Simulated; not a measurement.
This is a single-point calculation with the program on AlIn3N4, ordered on the zincblende lattice (Cm) with 8 atoms a cell; the level of theory is PBE+SOC. The cell was relaxed beforehand with r2SCAN.

```yaml
crystal:
  lattice:
    - [5.6791130702, -1.7032363638, 0.0057980597]
    - [5.6791130702, 1.7032363638, 0.0057980597]
    - [-1.0266007657, 0.0, 5.8524346806]
  atoms:
    - { symbol: Al, position: [-9.76362e-05, -9.76362e-05, -0.0016727532] }
    - { symbol: In, position: [0.4998949159, 0.4998949159, 0.4995431707] }
    - { symbol: In, position: [0.2541390387, 0.2541390387, 0.7599106495] }
    - { symbol: In, position: [0.7449155992, 0.7449155992, 0.2386193324] }
    - { symbol: "N", position: [0.5504897541, 0.5504897541, 0.1554040376] }
    - { symbol: "N", position: [0.0603549227, 0.0603549227, 0.7166883362] }
    - { symbol: "N", position: [0.8319836912, 0.8319836912, 0.9455261126] }
    - { symbol: "N", position: [0.3083197147, 0.3083197147, 0.4359811142] }
kpoints:
  mp_grid: { grid: [8, 8, 4] }
  band_path:
    path:
      - [0.0, 0.0, 0.0]
      - [-0.273170485, 0.273170485, 0.0]
      - [0.273170485, 0.726829515, 0.0]
      - [0.5, 0.5, 0.0]
      - [0.5, 0.5, -0.5]
      - [0.2655623683, 0.7344376317, -0.5]
      - [-0.2655623683, 0.2655623683, -0.5]
      - [0.0, 0.0, -0.5]
      - [0.0, 0.5, -0.5]
    npoints: 1
hamiltonian:
  xc: pbe
scf:
  occupations: { method: fermi_dirac, width: 0.02 }
  n_extra_bands: 12
magnetization:
  noncollinear: true
  spin_orbit: true
output:
  forces: true
  stress: true
  eigenvalues: true
```

Some lines of the output have been replaced by numbered gaps.
```
Functional definition: PBE
Crystal: 8 atoms, lattice volume = 113.240 Å³
Basis set: ecut = 420 eV, 2209 PW (Γ)
Bands: 74, of which v1, the nominal top of the filled ones, is band 62 counted from 1 (61 counted from 0)
Symmetry: 2 space group operations + 2 with time reversal
Magnetic group: BNS 8.33 (UNI 40)
k-points: 78 of 256 (time reversal used)
Projection manifold: j_resolved (fully-relativistic pseudo-atomic orbitals)
NSCF: frozen V_eff on 9 k-points
Free energy (F): -18874.338613 eV
[1]
--- Forces (eV/Å), atoms counted from 1 ---
  atom   1  Al      0.05457      0.00000      0.05881
  atom   2  In      0.04286      0.00000    -0.02485
  atom   3  In    -0.04095      0.00000    -0.00684
  atom   4  In    -0.04392      0.00000    -0.01237
  atom   5  N     -0.04195      0.00000    -0.05073
  atom   6  N     -0.00819      0.00000      0.02427
  atom   7  N       0.03498      0.00000      0.00671
  atom   8  N       0.00260      0.00000      0.00502
--- Stress (GPa, compression-positive) ---
[2]
--- Band table (eV; the first three rows and the last of 78) ---
[3]
```

The rows of the band table are 0: (0, 0, 0) = Γ, 1: (0, 0, 1/4), 2: (0, 0, -1/2) = A, 77: (-1/2, -1/2, -1/2) = M₂.

Question: Give the withheld lines. They hold the Fermi energy and the band table, the stress.

Answer:
```
[1]
Fermi energy:    9.390506 eV
[2]
        3.977351       0.000000      -0.007796
        0.000000       3.940331       0.000000
       -0.007818       0.000000       3.937780
  P = ⅓ Tr σ = 3.9518 GPa (39.518 kbar)
[3]
  k-point 0: bands = […, 8.4980, 8.4980, 8.9721, 8.9721, 9.1525, 9.1525, 9.2554, 9.2554, 9.5169, 9.5169, 12.7835, 12.7835, 13.7947, 13.7947, …]
  k-point 1: bands = […, 8.0055, 8.0115, 8.3993, 8.4083, 8.8894, 8.9149, 9.0531, 9.0560, 10.6993, 10.7144, 13.0080, 13.0342, 13.6937, 13.7307, …]
  k-point 2: bands = […, 8.2105, 8.2105, 8.5048, 8.5048, 8.5963, 8.5963, 8.6667, 8.6667, 11.9526, 11.9526, 12.1433, 12.1433, 14.4420, 14.4420, …]
  k-point 77: bands = […, 7.9132, 7.9132, 7.9354, 7.9354, 8.6658, 8.6658, 8.9344, 8.9344, 12.4508, 12.4508, 12.6707, 12.6707, 13.1494, 13.1494, …]
```
Only the leading digits can be foreseen; the rest is this run's record.

Question: It took 8.2 s on 1 × NVIDIA H100 80GB HBM3 with 2 threads of AMD EPYC 7R13 Processor (Zen 3), with other jobs on the host, load about 1.4 per core. What peak of host memory did it reach?

Answer: About 1.2 GiB.

The cell comes from a prototype generator: it can be a known phase or a hypothetical one. No magnetic order is allowed.
